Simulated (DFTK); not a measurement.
# TiP (F-43m) in DFTK: reference runs

How does TiP come out in PBE? The cell is run as given.

Program: DFTK 0.8.2. These are calculated values, not measurements. Logs are shortened: lines on timing, memory, paths and dates and some standing lists are left out, and cuts for length are marked.

### Step 1. Starting point

The structure is cubic, space group F-43m (No. 216). Conventional cell: a = 5.551 Å, b = 5.551 Å, c = 5.551 Å, α = 90.00°, β = 90.00°, γ = 90.00°. Ti (site symmetry -43m) is surrounded by 4 P at 2.40 Å. P (site symmetry -43m) is surrounded by 4 Ti at 2.40 Å.

The cell was built by a generator and needn't be a form met in nature.

### Step 2. Single point, PBE

Input file run.jl:

```julia
using DFTK
using PseudoPotentialData
using Unitful, UnitfulAtomic
using LinearAlgebra, Printf
include("save.jl")
disable_threading()

# lattice vectors are the columns
lattice = austrip(1u"Å") * [           0.0         2.7753         2.7753;
                   2.7753            0.0         2.7753;
                   2.7753         2.7753            0.0]
symbols   = [:Ti, :P]
positions = [[0.5, 0.5, 0.5],
             [0.25, 0.25, 0.25]]
pseudopotentials = PseudoFamily("dojo.nc.sr.pbe.v0_4_1.standard.upf")
elements = Dict(s => ElementPsp(s, pseudopotentials) for s in unique(symbols))
atoms    = [elements[s] for s in symbols]

build_model(lattice, positions; symmetries=true) =
    model_DFT(lattice, atoms, positions;
              functionals=PBE(),
              temperature=austrip(0.05u"eV"),
              smearing=Smearing.FermiDirac(),
              symmetries)
Ecut  = 42.0  # hartree
kgrid = [8, 8, 8]
tol   = 1e-6
to_GPa = ustrip(uconvert(u"GPa", 1u"hartree/bohr^3"))

model = build_model(lattice, positions)
basis = PlaneWaveBasis(model; Ecut, kgrid)
display(basis)
scfres = self_consistent_field(basis;
                               tol,
                               nbandsalg=AdaptiveBands(model; n_bands_converge=13))
display(scfres.energies)
@printf "Fermi level: %.6f eV\n" ustrip(auconvert(u"eV", something(scfres.εF, NaN)))
forces = compute_forces_cart(scfres)
println("Forces (eV/Å)")
for (s, f) in zip(symbols, forces)
    @printf "%-3s %12.6f %12.6f %12.6f\n" s ustrip.(auconvert.(u"eV/Å", f))...
end
stress = compute_stresses_cart(scfres)
println("Stress (GPa)")
display(round.(stress * to_GPa; digits=4))
println("Levels at the first k-point (eV): ", round.(ustrip.(auconvert.(u"eV", scfres.eigenvalues[1][1:scfres.n_bands_converge])); digits=4))
save_scf!(scfres; forces, stress)
```

Potentials or basis: dojo.nc.sr.pbe.v0_4_1.standard.upf (PBE).

Command:

```
$ julia --threads=1 run.jl  # save.jl only writes the numbers to a file and isn't shown; printed stress counts tension as positive; times include loading and compiling
```

What it wrote:

```text
PlaneWaveBasis discretization:

    Ecut                 : 42.0 Ha
    fft_size             : (45, 45, 45), 91125 total points
    kgrid                : MonkhorstPack([8, 8, 8])
    num.   red. kpoints  : 512
    num. irred. kpoints  : 43

    Discretized Model(gga_x_pbe+gga_c_pbe, 3D):
        lattice (in Bohr)    : [0         , 5.24456   , 5.24456   ]
                               [5.24456   , 0         , 5.24456   ]
                               [5.24456   , 5.24456   , 0         ]
        unit cell volume     : 288.51 Bohr³

        atoms                : PTi
        pseudopot. family    : PseudoFamily("dojo.nc.sr.pbe.v0_4_1.standard.upf")

        num. electrons       : 17
        spin polarization    : none
        temperature          : 0.0018375 Ha
        smearing             : DFTK.Smearing.FermiDirac()

        terms                : Kinetic()
                               AtomicLocal()
                               AtomicNonlocal()
                               Ewald(nothing)
                               PspCorrection()
                               Hartree()
                               Xc(gga_x_pbe, gga_c_pbe)
                               Entropy()
n     Energy            log10(ΔE)   log10(Δρ)   Diag   Δtime
---   ---------------   ---------   ---------   ----   ------
  1   -66.23206563582                   -0.68    5.7    17.1s
  2   -66.30161771176       -1.16       -0.95    2.0    9.61s
  3   -66.31771594826       -1.79       -1.32    4.0    13.3s
  4   -66.31858930559       -3.06       -1.83    2.0    10.3s
  5   -66.31868921920       -4.00       -2.14    1.8    9.92s
  6   -66.31871969546       -4.52       -2.90    2.7    15.2s
  7   -66.31872083934       -5.94       -3.31    3.0    13.5s
  8   -66.31872091764       -7.11       -3.92    2.0    10.4s
  9   -66.31872092385       -8.21       -4.53    2.5    10.9s
 10   -66.31872092421       -9.44       -5.11    2.6    10.0s
 11   -66.31872092430      -10.05       -5.61    2.6    10.8s
 12   -66.31872092430      -11.34       -5.99    2.3    10.2s
 13   -66.31872092431      -11.30       -6.56    2.5    12.6s
Energy breakdown (in Ha):
    Kinetic             25.9833451
    AtomicLocal         -60.9040100
    AtomicNonlocal      1.6106254
    Ewald               -41.5227645
    PspCorrection       1.3399651
    Hartree             17.9416793
    Xc                  -10.7669501
    Entropy             -0.0006112

    total               -66.318720924306
Fermi level: 5.874091 eV
Forces (eV/Å)
Ti      0.000000     0.000000     0.000000
P       0.000000     0.000000     0.000000
Stress (GPa)
3×3 StaticArraysCore.SMatrix{3, 3, Float64, 9} with indices SOneTo(3)×SOneTo(3):
 0.0125  -0.0     0.0
 0.0      0.0125  0.0
 0.0      0.0     0.0125
Levels at the first k-point (eV): [-51.5888, -27.8457, -27.8457, -27.8457, -5.2221, 3.1622, 3.1622, 3.1622, 6.338, 6.338, 9.4484, 10.6569, 10.6569]
```

Wall time 5.4 min (1 thread of Intel Xeon Platinum 8259CL at 2.50GHz (Skylake/Cascade Lake), shared host); peak memory 1.8 GiB.

Results:

```
Free energy            : -1804.6243 eV
Pressure               : 0.0 GPa
Band gap on the k mesh : none (metal or under the smearing width)
```

Levels at points of the mesh, in eV from the Fermi level:
| k point | band 6 | band 7 | band 8 | band 9 | band 10 | band 11 |
| --- | --- | --- | --- | --- | --- | --- |
| (0.00, 0.00, 0.00) | -2.71 | -2.71 | -2.71 | 0.46 | 0.46 | 3.57 |
| (-0.50, 0.00, 0.00) | -4.22 | -2.41 | -2.41 | 0.73 | 0.73 | 0.88 |
| (-0.50, -0.50, 0.00) | -4.34 | -1.91 | -1.91 | -0.65 | 1.03 | 1.13 |
